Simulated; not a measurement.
CdTiO₃ built on the cubic perovskite prototype, relaxed with r2SCAN. It is cubic, Pm-3m (No. 221); conventional cell a = 3.844 Å, 11.36 Å³ an atom. Cd has 12 O at 2.72 Å; Ti has 6 O at 1.92 Å; O has 2 Ti at 1.92 Å and 4 Cd at 2.72 Å.

The axes x, y and z are those of this cell:
```
Cd Ti O
1.0
     3.84368    0.00000    0.00000
     0.00000    3.84368    0.00000
     0.00000    0.00000    3.84368
Cd Ti O
1 1 3
Direct
  0.00000 0.00000 0.00000
  0.50000 0.50000 0.50000
  0.50000 0.50000 0.00000
  0.50000 0.00000 0.50000
  0.00000 0.50000 0.50000
```

Unstrained: With r2SCAN the valence top lies at M and the conduction bottom at Γ, 0.635 eV higher; the smallest vertical gap, at Γ, is 1.308 eV. With HSE06 the valence top lies at M and the conduction bottom at Γ, 1.498 eV higher; the smallest vertical gap, at Γ, is 2.233 eV. Meshes: r2SCAN 6×6×6, HSE06 4×4×4. Strains are changes of length per length, and xy shears are angles. After each strain the atoms were relaxed again with r2SCAN within the symmetry that the strain leaves, so tilts or polar shifts that break it weren't tested; points keep the names that they have in the unstrained zone. The calculation is spin-unpolarised, and the structure need not be a phase that has been made.

Q: One strain changed the r2SCAN stress by xx -5.24, yy -5.24, zz -0.06 GPa (compression positive) and the gap by -0.077 eV (r2SCAN), -0.077 eV (HSE06). Which kind of strain was it, and roughly how large?

A: Epitaxial +1.5 % in the xy plane, free normal strain -1.08 %. The pattern of the stress gives the kind; the size needs the stiffness, so it is an estimate.

Q: Apply epitaxial +3.0 % in the xy plane, free normal strain -2.03 %. How far does the gap move, against the unstrained cell?

A: r2SCAN: the gap goes from 0.635 to 0.507 eV (-0.128 eV); the M points, equivalent before, split by 82 meV, and the valence top lies at those like (0, 1/2, 1/2). HSE06: the gap goes from 1.498 to 1.367 eV (-0.131 eV); the M points, equivalent before, split by 50 meV, and the valence top lies at those like (0, 1/2, 1/2). The r2SCAN energy rises by 21.8 meV an atom.

Q: Apply isotropic +2.5 % on every length. How far does the gap move, against the unstrained cell?

A: r2SCAN: the gap goes from 0.635 to 0.395 eV (-0.240 eV). HSE06: the gap goes from 1.498 to 1.234 eV (-0.264 eV). The r2SCAN energy rises by 37.2 meV an atom.

Q: Estimate what xy shear, engineering strain (angle) -3.0 % does to the gap.

A: r2SCAN: the gap goes from 0.635 to 0.609 eV (-0.026 eV). HSE06: the gap goes from 1.498 to 1.473 eV (-0.025 eV). The r2SCAN energy rises by 2.5 meV an atom.

The runs are scalar-relativistic, without spin-orbit coupling.

The meshes of the hybrids are coarse, so their gaps aren't converged to the digits shown.

Wall-clock times with 5 atoms in the input: r2SCAN single point (5 runs), 6.8 to 16 s each; HSE06 single point (5 runs), 73 to 91 s each. They ran on 2 threads of Arm Neoverse N1. Launch command: `dft run input.yaml --threads 2 --pin off --max-ram 2211MiB --backend cpu --events-out ev --progress --plain --runs-dir out`. The times give a sense of scale, and aren't a controlled comparison. The hosts were shared, so the times are rough. The program was a development build.
